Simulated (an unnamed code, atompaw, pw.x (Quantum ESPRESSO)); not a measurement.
**niobium: does the PAW (atompaw) potential hold in the solid?**

- Element: Nb
- Generator: atompaw 4.2.0.5
- Type: PAW
- Functional: LDA (PW92)
- Relativity: scalar-relativistic
- Frozen core: [Ar] 3d10
- Valence charge: 13
- Reference configuration: 4s2 4p6 4d4 5s0.75 5p0.25
- Partial waves: 4s (bound): rc 1.55 bohr; 5s (bound): rc 2.50 bohr; 4p (bound): rc 1.90 bohr; 5p (bound): rc 2.50 bohr; 4d (bound): rc 2.50 bohr; 4d channel at 3 Ry: rc 2.10 bohr
- Local potential: bessel scheme, radius 2.40 bohr
- Core correction: smooth core density matched at 1.30 bohr
- Augmentation charge: sinc compensation charge, radius 2.35 bohr; PAW radius 2.50 bohr; waves and projectors: custom polynom2 7 10 vanderbiltortho

Atomic tests: cutoffs needed: 30 Ry and 70 Ry (the cutoffs (Ry, on a coarse ladder) from which the occupation-weighted sum of valence levels, in a spherical-Bessel basis at the reference potential, stays within 10 and 1 mRy of its value at 400 Ry); ghost test: no extra level below or beside the all-electron valence levels (s, p, d, f tested) (spherical-Bessel basis up to 400 Ry, 20 bohr box); lowest eigenvalue of the overlap operator: 0.40 (s channel).

Crystal test: sc Nb in pw.x 7.5, no spin, 12³ k-points, Fermi–Dirac smearing 0.01 Ry, cutoffs 85/850 Ry. The reference is all-electron LAPW (unnamed code) with the same functional, mesh and smearing; V0 and B0 come from Birch–Murnaghan fits to the pressures at five volumes. Errors are pseudo minus all-electron; Δ is the rms difference of the E(V) curves that follow from these fits, minima aligned, over ±6 % about the mean V0. Mesh and smearing are coarse, so the numbers serve the comparison and aren't converged zero-temperature values; the lattice is a test structure that the element need not adopt.

All-electron: a0 = 2.666 Å (V0 = 18.95 Å³/atom), B0 = 150.3 GPa.

Problem. How far does the potential miss the all-electron equation of state?

Solution. mean pressure error (GPa): +4.65; a0 (Å): 2.690; a0 error (%): +0.90; B0 error (%): +2.2; Δ (meV/atom): 17.3. This is a poor potential for the solid.

| V (Å³/atom) | P all-electron (GPa) | P pseudo (GPa) |
| --- | --- | --- |
| 17.827 | 10.33 | 16.18 |
| 18.296 | 5.63 | 10.80 |
| 18.765 | 1.48 | 6.05 |
| 19.234 | -2.19 | 1.87 |
| 19.703 | -5.44 | -1.83 |

Problem. At the middle volume, how do free energy and pressure move when the wave cutoff is lowered (ecutrho held at 850 Ry)?

Solution.

```json
{"cutoff (Ry)": "38", "shift of F (meV/atom)": "+45.7", "shift of P (GPa)": "+0.29"}
{"cutoff (Ry)": "51", "shift of F (meV/atom)": "+12.4", "shift of P (GPa)": "-0.05"}
{"cutoff (Ry)": "68", "shift of F (meV/atom)": "+3.4", "shift of P (GPa)": "-0.13"}
```

Input at the middle volume:

```
&control
  calculation='scf', prefix='x', pseudo_dir='./', outdir='./tmp', tstress=.true., disk_io='low'
/
&system
  ibrav=0, nat=1, ntyp=1, ecutwfc=85, ecutrho=850, nbnd=14,
  occupations='smearing', smearing='fd', degauss=0.01
/
&electrons
  conv_thr=1e-09, mixing_beta=0.4, electron_maxstep=70
/
ATOMIC_SPECIES
Nb 1.0 Nb.UPF
CELL_PARAMETERS angstrom
  2.65735467 0.00000000 0.00000000
  0.00000000 2.65735467 0.00000000
  0.00000000 0.00000000 2.65735467
ATOMIC_POSITIONS crystal
Nb 0.0000 0.0000 0.0000
K_POINTS automatic
12 12 12 0 0 0
```

```bash
pw.x < Nb.scf.in > Nb.scf.out
```

Lines of the output:

```
Message from routine setup:
     using ibrav=0 with symmetry is DISCOURAGED, use correct ibrav instead
     lattice parameter (alat)  =       5.0217  a.u.
     unit-cell volume          =     126.6325 (a.u.)^3
     number of electrons       =        13.00
     number of Kohn-Sham states=           14
     kinetic-energy cutoff     =      85.0000  Ry
     charge density cutoff     =     850.0000  Ry
     scf convergence threshold =      1.0E-09
     Exchange-correlation= SLA PW NOGX NOGC
     number of k points=    84  Fermi-Dirac smearing, width (Ry)=  0.0100
     iteration #  1     ecut=    85.00 Ry     beta= 0.40
     total energy              =    -326.00604866 Ry
     estimated scf accuracy    <       0.07319622 Ry
     iteration #  2     ecut=    85.00 Ry     beta= 0.40
     total energy              =    -326.01044058 Ry
     estimated scf accuracy    <       0.00675840 Ry
     iteration #  3     ecut=    85.00 Ry     beta= 0.40
     total energy              =    -326.01100728 Ry
     estimated scf accuracy    <       0.00051937 Ry
     iteration #  4     ecut=    85.00 Ry     beta= 0.40
     total energy              =    -326.01105321 Ry
     estimated scf accuracy    <       0.00000383 Ry
     iteration #  5     ecut=    85.00 Ry     beta= 0.40
     total energy              =    -326.01105449 Ry
     estimated scf accuracy    <       0.00000948 Ry
     iteration #  6     ecut=    85.00 Ry     beta= 0.40
     total energy              =    -326.01105660 Ry
     estimated scf accuracy    <       0.00000001 Ry
     iteration #  7     ecut=    85.00 Ry     beta= 0.40
     total energy              =    -326.01105660 Ry
     estimated scf accuracy    <          3.6E-09 Ry
     iteration #  8     ecut=    85.00 Ry     beta= 0.40
     the Fermi energy is    16.4806 ev
!    total energy              =    -326.01105660 Ry
     estimated scf accuracy    <          5.6E-11 Ry
     smearing contrib. (-TS)   =      -0.00435453 Ry
     The total energy is F=E-TS. E is the sum of the following terms:
     one-electron contribution =     -17.86882673 Ry
     hartree contribution      =      19.81200251 Ry
     xc contribution           =     -14.84132873 Ry
     ewald contribution        =     -95.48676661 Ry
     one-center paw contrib.   =    -217.62178252 Ry
     convergence has been achieved in   8 iterations
          total   stress  (Ry/bohr**3)                   (kbar)     P=       60.53
```

The run at the middle volume (84 k-points, 8 iterations) took about 25 s on one core of a shared host (Intel(R) Xeon(R) Platinum 8488C, 96 threads, 372 GiB, load 72).
